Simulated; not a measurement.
A crystal relaxed with r2SCAN in a plane-wave code has space group P6_3/mmc (No. 194) and a = 3.161 Å, c = 6.632 Å.

```tsv
atom	site	x	y	z
Ag	2a	0.0000	0.0000	0.0000
Xx	2c	0.3333	0.6667	0.2500
```

r2SCAN gives an indirect gap of 0.01 eV, from H to Γ; the least direct gap is 0.48 eV at Γ. (With 0.02 eV of smearing so small a gap leaves both edges partly filled, and it could close between the points sampled.) With HSE06 the valence top lies at M and the conduction bottom at Γ, 1.29 eV higher; the smallest vertical gap, at Γ, is 1.82 eV. PBE gives no gap: the lowest nominally empty band dips 0.45 eV below the top of the last filled one (its bottom at Γ, the top at H), so the cell is a metal or semimetal at this level. Meshes: r2SCAN 12×12×4, HSE06 6×6×4, PBE 12×12×4.

**Question.** Which element is Xx?
A. F
B. Cl
C. H
D. I

**Answer.** A. Xx is F: AgF built on the NiAs prototype. Ag has 6 F at 2.47 Å; F has 6 Ag at 2.47 Å.

No spin polarisation. The prototype was imposed, so other structures may be more stable.

The runs are scalar-relativistic, without spin-orbit coupling.

The meshes of the hybrids are coarse, so their gaps aren't converged to the digits shown.

Time and hardware: 6 timed runs behind this (inputs of 4 atoms) took 6.7 s to 3.1 min of wall time each (median 61 s), on 2 threads of Intel Xeon at 2.5 GHz (Skylake/Cascade Lake). Among them: PBE band structure, 9.3 s; HSE06 single point, 3.1 min. The times give a sense of scale, and aren't a controlled comparison. The hosts were shared with other jobs. The program was a development build.
